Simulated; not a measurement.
Sn started on a Ti site in rutile TiO2, 72 atoms, charge 0

All numbers come from an electronic-structure code (PAW, plane waves, no spin–orbit coupling) at the single k point (¼, ¼, ¼) without its symmetry partners. The atoms were relaxed with PBEsol in a fixed cell; other functionals are single points on those atoms unless said otherwise. The valence top and gap of the host come from its small cell on a dense mesh, with the band extrema sought between the mesh points, lined up by the mean potential, PBEsol gap 1.87 eV, HSE06 gap 3.40 eV.

Relaxed structure:

```yaml
crystal:
  lattice:
    - [9.18283, 0.00000, 0.00000]
    - [0.00000, 9.18283, 0.00000]
    - [0.00000, 0.00000, 8.81661]
  atoms:
    - { symbol: Ti, position: [0.99957, 0.99989, 0.00221] }
    - { symbol: Ti, position: [0.00034, 0.99996, 0.33368] }
    - { symbol: Ti, position: [0.00132, 0.00143, 0.66506] }
    - { symbol: Ti, position: [0.00330, 0.50025, 0.99982] }
    - { symbol: Ti, position: [0.99764, 0.50322, 0.33330] }
    - { symbol: Ti, position: [0.99927, 0.49743, 0.66679] }
    - { symbol: Ti, position: [0.50314, 0.00038, 0.99991] }
    - { symbol: Ti, position: [0.49758, 0.00313, 0.33343] }
    - { symbol: Ti, position: [0.49935, 0.99723, 0.66691] }
    - { symbol: Ti, position: [0.49774, 0.49790, 0.99424] }
    - { symbol: Ti, position: [0.50303, 0.50296, 0.67295] }
    - { symbol: Ti, position: [0.24510, 0.24717, 0.16668] }
    - { symbol: Ti, position: [0.24850, 0.25132, 0.50280] }
    - { symbol: Ti, position: [0.25341, 0.24945, 0.83356] }
    - { symbol: Ti, position: [0.25269, 0.75230, 0.16659] }
    - { symbol: Ti, position: [0.24850, 0.74787, 0.50099] }
    - { symbol: Ti, position: [0.24529, 0.75457, 0.83381] }
    - { symbol: Ti, position: [0.75233, 0.25266, 0.16660] }
    - { symbol: Ti, position: [0.74805, 0.24835, 0.50092] }
    - { symbol: Ti, position: [0.75433, 0.24552, 0.83375] }
    - { symbol: Ti, position: [0.74951, 0.75169, 0.16352] }
    - { symbol: Ti, position: [0.75304, 0.75585, 0.49994] }
    - { symbol: Ti, position: [0.75177, 0.74781, 0.83288] }
    - { symbol: Sn, position: [0.50036, 0.50029, 0.33355] }
    - { symbol: O, position: [0.15195, 0.15184, 0.99877] }
    - { symbol: O, position: [0.15143, 0.15135, 0.33358] }
    - { symbol: O, position: [0.15210, 0.15212, 0.66814] }
    - { symbol: O, position: [0.15073, 0.65399, 0.99940] }
    - { symbol: O, position: [0.15341, 0.65215, 0.33327] }
    - { symbol: O, position: [0.15071, 0.65378, 0.66806] }
    - { symbol: O, position: [0.65417, 0.15053, 0.99932] }
    - { symbol: O, position: [0.65184, 0.15365, 0.33328] }
    - { symbol: O, position: [0.65395, 0.15055, 0.66803] }
    - { symbol: O, position: [0.65338, 0.65321, 0.00065] }
    - { symbol: O, position: [0.65708, 0.65691, 0.33381] }
    - { symbol: O, position: [0.65325, 0.65326, 0.66623] }
    - { symbol: O, position: [0.34740, 0.34747, 0.00097] }
    - { symbol: O, position: [0.34369, 0.34365, 0.33330] }
    - { symbol: O, position: [0.34749, 0.34735, 0.66638] }
    - { symbol: O, position: [0.34690, 0.84988, 0.99904] }
    - { symbol: O, position: [0.34848, 0.84737, 0.33389] }
    - { symbol: O, position: [0.34661, 0.84988, 0.66786] }
    - { symbol: O, position: [0.85008, 0.34669, 0.99906] }
    - { symbol: O, position: [0.84701, 0.34884, 0.33380] }
    - { symbol: O, position: [0.84997, 0.34654, 0.66780] }
    - { symbol: O, position: [0.84855, 0.84870, 0.99908] }
    - { symbol: O, position: [0.84929, 0.84934, 0.33352] }
    - { symbol: O, position: [0.84882, 0.84873, 0.66822] }
    - { symbol: O, position: [0.09731, 0.40183, 0.16705] }
    - { symbol: O, position: [0.09738, 0.40199, 0.50005] }
    - { symbol: O, position: [0.09951, 0.40339, 0.83361] }
    - { symbol: O, position: [0.09768, 0.90307, 0.16650] }
    - { symbol: O, position: [0.09763, 0.90301, 0.50067] }
    - { symbol: O, position: [0.09757, 0.90299, 0.83361] }
    - { symbol: O, position: [0.60203, 0.39898, 0.15690] }
    - { symbol: O, position: [0.60167, 0.39864, 0.51020] }
    - { symbol: O, position: [0.59848, 0.40225, 0.83363] }
    - { symbol: O, position: [0.59859, 0.90320, 0.16728] }
    - { symbol: O, position: [0.59875, 0.90332, 0.50015] }
    - { symbol: O, position: [0.59726, 0.90116, 0.83355] }
    - { symbol: O, position: [0.40182, 0.09749, 0.16651] }
    - { symbol: O, position: [0.40190, 0.09750, 0.50052] }
    - { symbol: O, position: [0.40367, 0.09932, 0.83369] }
    - { symbol: O, position: [0.39910, 0.60212, 0.15702] }
    - { symbol: O, position: [0.39870, 0.60167, 0.51014] }
    - { symbol: O, position: [0.40233, 0.59830, 0.83358] }
    - { symbol: O, position: [0.90301, 0.09769, 0.16664] }
    - { symbol: O, position: [0.90306, 0.09773, 0.50058] }
    - { symbol: O, position: [0.90304, 0.09768, 0.83357] }
    - { symbol: O, position: [0.90318, 0.59878, 0.16675] }
    - { symbol: O, position: [0.90321, 0.59887, 0.50061] }
    - { symbol: O, position: [0.90145, 0.59709, 0.83362] }
```

Chemical potentials μ are those of reference phases of the elements at zero temperature by the same functional (the usual solids, diamond for C, grey Sn, and the molecules H2, N2, O2, F2, Cl2, Br2 and S8).

| functional | E(defect) − E(host) − Σ nμ + q·E_VBM (eV) | monopole (eV) | alignment (eV) | formation energy at E_F = VBM (eV) | moment (μB) | wall time, shared host |
| --- | --- | --- | --- | --- | --- | --- |
| PBEsol | 4.54 | 0.00 | 0.00 | 4.54 | 0 (no spin) | 66 s on 7 threads of Neoverse-V2 (relaxation) |
| HSE06 | 4.91 | 0.00 | 0.00 | 4.91 | 0 (no spin) | 8.6 min on 7 threads of Neoverse-V2 |

HSE06 one-electron levels near the gap (the ten most localised at most), from the host's valence top:

| level (eV) | spin | filling | atoms sharing it | element of the atom with most weight |
| --- | --- | --- | --- | --- |
| -0.13 | both | 2.00 | 49.3 | spread |
| 3.64 | both | 0.00 | 19.1 | Ti |
| 3.68 | both | 0.00 | 21.5 | Ti |
| 3.70 | both | 0.00 | 17.3 | Ti |

All elements are taken at their own reference at once; growth conditions shift these energies, within the limits that competing phases set.

One k point and a cell of this size can leave errors of several tenths of an eV in such numbers.

Tin stays on the titanium site in six-fold oxygen coordination, with its oxygen neighbours pushed outward relative to the Ti–O shell of the host. This fits Sn(IV), which has the same charge as Ti(IV) but a larger ionic radius, and rutile is also the structure of SnO2. The substitution therefore needs no compensating carrier, and none of the listed levels falls inside the gap. The empty states have most weight on Ti, which suggests a Ti 3d conduction edge with Sn 5s character lying higher, though levels so close to the edge cannot settle this.

The formation energy of 4.91 eV in HSE06 does not mean that tin is insoluble. Measured against the elements, it largely reflects the exchange of strong Ti–O bonds for weaker Sn–O bonds, with elastic strain probably a smaller part. Both oxides gain from oxidation of their metal, so the relevant measure of solubility is the energy relative to TiO2 and SnO2, which is not given here.
